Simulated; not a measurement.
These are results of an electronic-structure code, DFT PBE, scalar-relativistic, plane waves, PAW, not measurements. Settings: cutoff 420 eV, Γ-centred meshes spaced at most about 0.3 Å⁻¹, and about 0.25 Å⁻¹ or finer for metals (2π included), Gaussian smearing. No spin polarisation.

Each guess is relaxed in cell and atoms at zero pressure, on a coarse mesh first where it starts far from rest and then on a converged one. The steps can't lower the symmetry of the start, but it can rise. Energies are static (0 K, no zero-point motion).

Two unrelaxed guesses for CdSe₄:

A.

```
CELL_PARAMETERS angstrom
-2.56970 2.56970 4.85866
2.56970 -2.56970 4.85866
2.56970 2.56970 -4.85866
ATOMIC_POSITIONS crystal
Cd 0.00000 0.00000 0.00000
Se 0.24500 0.24500 0.00000
Se 0.75500 0.75500 0.00000
Se 0.50000 0.00000 0.50000
Se 0.00000 0.50000 0.50000
```

B.

```
CELL_PARAMETERS angstrom
5.18258 0.00000 0.00000
0.00000 5.18258 0.00000
0.00000 0.00000 5.18258
ATOMIC_POSITIONS crystal
Cd 0.50000 0.50000 0.50000
Se 0.00000 0.00000 0.00000
Se 0.50000 0.50000 0.00000
Se 0.50000 0.00000 0.50000
Se 0.00000 0.50000 0.50000
```

Question: Which guess leads to the lower structure, and by how much?

Answer: A ends lower, by 0.56 eV/atom. A: I4/mmm at 25.7 Å³/atom → I4/mmm at 28.3 Å³/atom; B: Pm-3m at 27.8 Å³/atom → Pm-3m at 27.7 Å³/atom. Counting Se atoms around Cd (those within 1.25 times the shortest such distance or 1.15 times the sum of covalent radii, 1.27 where that leaves under three), the end of A has Cd 4 and the end of B has Cd 6. The end of A holds Se–Se pairs (shortest 2.31 Å); in the end of B the shortest Se–Se distance is 3.66 Å. End of A. Conventional cell: a = 5.491 Å, c = 9.389 Å. Cd is surrounded by 4 Se at 2.75 Å; Se on a site of symmetry 4mm is surrounded by 1 Se at 2.31 Å and 4 Se at 2.98 Å; around Se on a site of symmetry mmm lie 2 Cd at 2.75 Å and 4 Se at 2.98 Å. End of B. Conventional cell: a = 5.175 Å. Cd is surrounded by 6 Se at 2.59 Å; around Se on a site of symmetry m-3m lie 12 Se at 3.66 Å (long against the sum of covalent radii); Se on a site of symmetry 4/mmm has 2 Cd at 2.59 Å and 12 Se at 3.66 Å.

Ends held by symmetry can be saddle points. Neither end is the lowest form computed: that has space group P2_1/c (No. 14) and lies 298 meV/atom below the better end. Even the lowest of the cells shown lies +0.23 eV/atom against the elements. No dispersion correction is applied, so the spacing and binding between layers, chains or molecules are poorly described (I4/mmm), and this can change margins and order among such cells. Se stands nearly free of neighbours here, and without spin polarisation the energy of such atoms comes out too high. Some candidate types were left out of the draw beforehand, so a known form may be missing.
